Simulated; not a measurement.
Theory: DFT PBE, scalar-relativistic, plane waves, PAW. All cells share a 420 eV cutoff and Γ-centred k meshes spaced at most about 0.3 Å⁻¹ (about 0.25 or finer for metals, 2π included). No spin polarisation.

All energies are static (0 K, no zero-point motion).

Question: Order these relaxed structures of WSe3 by energy, lowest first, with the energy over the lowest of them.
A.

Space group P4/nmm:1 (No. 129). a = 6.703 Å, b = 6.703 Å, c = 6.763 Å, α = 90.00°, β = 90.00°, γ = 90.00°
```
atom  site  symmetry       x       y       z
   W    2c       4mm  0.5000  0.0000  0.9065
  Se    4d     ..2/m  0.2500  0.7500  0.0000
  Se    2c       4mm  0.5000  0.0000  0.5716
```

B.

Space group P4/mmm (No. 123). a = 2.685 Å, b = 2.685 Å, c = 13.194 Å, α = 90.00°, β = 90.00°, γ = 90.00°
```
atom  site  symmetry       x       y       z
   W    1a     4/mmm  0.0000  0.0000  0.0000
  Se    2g       4mm  0.0000  0.0000  0.1969
  Se    1b     4/mmm  0.0000  0.0000  0.5000
```

Answer: A (0 meV/atom), B (246 meV/atom). Counting Se atoms around W (those within 1.25 times the shortest such distance or 1.15 times the sum of covalent radii): A has W 5; B has W 2. Both come from invented guesses. The lowest form computed isn't among them: it has space group Pmmn (No. 59), 25.7 Å³/atom and lies 0.39 eV/atom below the best shown. Even the lowest of the cells shown lies +0.14 eV/atom against the elements.

No dispersion correction is applied, so the spacing and binding between layers, chains or molecules are poorly described (P4/nmm, P4/mmm), and this can change margins and order among such cells. These runs have no spin–orbit coupling, which can matter for W. Cells relaxed within their symmetry can be saddle points. Some structure types and database cells were kept out of the candidates from the start, so a known form may be missing.
